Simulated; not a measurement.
A crystal relaxed with r2SCAN has space group P6_3mc (No. 186) and a = 4.997 Å, c = 5.998 Å.

| atom | site | x | y | z |
| --- | --- | --- | --- | --- |
| Pb | 2b | 0.3333 | 0.6667 | 0.9359 |
| Xx | 2b | 0.3333 | 0.6667 | 0.4391 |

With r2SCAN the gap is 1.72 eV and direct, at H. The HSE06 gap is direct at H: 1.96 eV. Meshes: r2SCAN 6×6×4, HSE06 6×6×4.

Question: Which element is Xx?
A. Te
B. Se
C. O
D. S

Answer: D. Xx is S: wurtzite PbS (it has left that coordination). Pb has 5 S at 2.89–3.02 Å; S has 5 Pb at 2.89–3.02 Å.

Values at 0 K without nuclear motion; spin polarisation is off, and the phase may be a hypothetical one.

Spin-orbit coupling is left out; in compounds of Pb, Bi, Tl or Hg it can lower a gap by up to about 1 eV, split its edges or invert the bands.

The meshes of the hybrids are coarse, so their gaps aren't converged to the digits shown.

Cost: 7 timed runs behind this (inputs of 4 atoms) needed 7.6 s to 6.6 min of wall time each (median 39 s), on 2 threads of Arm Neoverse N1. The hosts were shared, so the times are rough. The program was a development build.
